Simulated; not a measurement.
# Structures of Os$_{2}$W: which is lowest?

Plane-wave DFT with scalar-relativistic PAW potentials, cutoff 420 eV, Γ-centred meshes chosen by cell and gap, Gaussian smearing with energies taken to zero width. Every cell was relaxed (cell and atoms) in a run of its own, within the symmetry of its start. Functional: PBE.

Relaxed structures (starts from databases or built by putting these elements on another compound's sites):
A. Fd-3m, 6 atoms in the computed cell, a = 7.200 Å; sites (symmetry × multiplicity) Os .-3m × 16, W -43m × 8; start: built
B. P6/mmm, 3 atoms in the computed cell, a = 4.362 Å, c = 2.762 Å; sites (symmetry × multiplicity) Os -6m2 × 2, W 6/mmm × 1; start: built

Task: Rank them by energy. Could pressure change the order?

Result:
```csv
structure,group,E − E(lowest) (meV/atom),V (Å³/atom),gap on mesh (eV)
B,P6/mmm,0.0,15.17,0.00
A,Fd-3m,275,15.55,0.00
```

B is lowest, 275 meV/atom under A. The lowest is also the densest of these, so pressure wouldn't bring one of the others in at first order. Other structures may lie lower than all of these, and vibrations aren't counted.

Spin-orbit coupling is left out, which matters for the bands of heavy elements.

Time and hardware: of two timed runs behind this (PBE cell relaxation; inputs of 3 to 6 atoms), the shorter took 54 s of wall time and the longer 59 s, on one thread of Arm Neoverse V1. Launch command: `dft run input.yaml --threads 1 --pin off --max-ram 2560MiB --backend cpu --events-out ev --progress --plain --runs-dir out`. The hosts were shared, and the program was a development build.
